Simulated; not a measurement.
**Ta (sc type): a single-point run**

Wanted: a converged single-point run for Ta (sc type), and a check of what comes out.

Method: DFT, PBEsol, all-electron LAPW, scalar-relativistic.

**1. The starting structure**

It takes space group Pm-3m (No. 221, cubic). Conventional cell: a = 2.514 Å, b = 2.514 Å, c = 2.514 Å, α = 90.00°, β = 90.00°, γ = 90.00°. Ta (site symmetry m-3m) is surrounded by 6 Ta at 2.51 Å.

As a file:

```
Ta
1.0
     2.51398    0.00000    0.00000
     0.00000    2.51398    0.00000
     0.00000    0.00000    2.51398
Ta
1
Direct
  0.00000 0.00000 0.00000
```

**2. Input and run**

File input.yaml:

```yaml
crystal:
  lattice:
    - [2.5139786374, 0.0, 0.0]
    - [0.0, 2.5139786374, 0.0]
    - [0.0, 0.0, 2.5139786374]
  atoms:
    - { symbol: Ta, position: [0.0, 0.0, 0.0] }
kpoints:
  mp_grid: { grid: [14, 14, 14] }
scf:
  occupations: { method: methfessel_paxton, width: 2.0 }
  max_iter: 80
hamiltonian:
  xc: pbesol
  pseudopotentials: { kind: all_electron, lapw: { basis_error: 0.001 } }
output:
  forces: true
  stress: true
  eigenvalues: true
  populations: true
```

Run with:

```
$ dft run input.yaml --threads 1 --pin off --max-ram 2048MiB --backend cpu --events-out ev --progress --plain --runs-dir out
```

**Question.** How will this run end, and is anything wrong with its input?

The program finished normally. It gives a pressure of 52 GPa, which is large; a structure far from rest gives such values too, whatever the setting.

The suspect setting: scf.occupations.method is methfessel_paxton; scf.occupations.width is 2.0. A smearing this wide moves electrons out of filled levels into empty ones.

The test: set scf.occupations.method to fermi_dirac and scf.occupations.width to 0.05.

Timing: of two timed runs behind this, the shorter took 20 s of wall time and the longer 22 s, on one thread of Arm Neoverse V1. The hosts were shared with other jobs. The program was a development build.
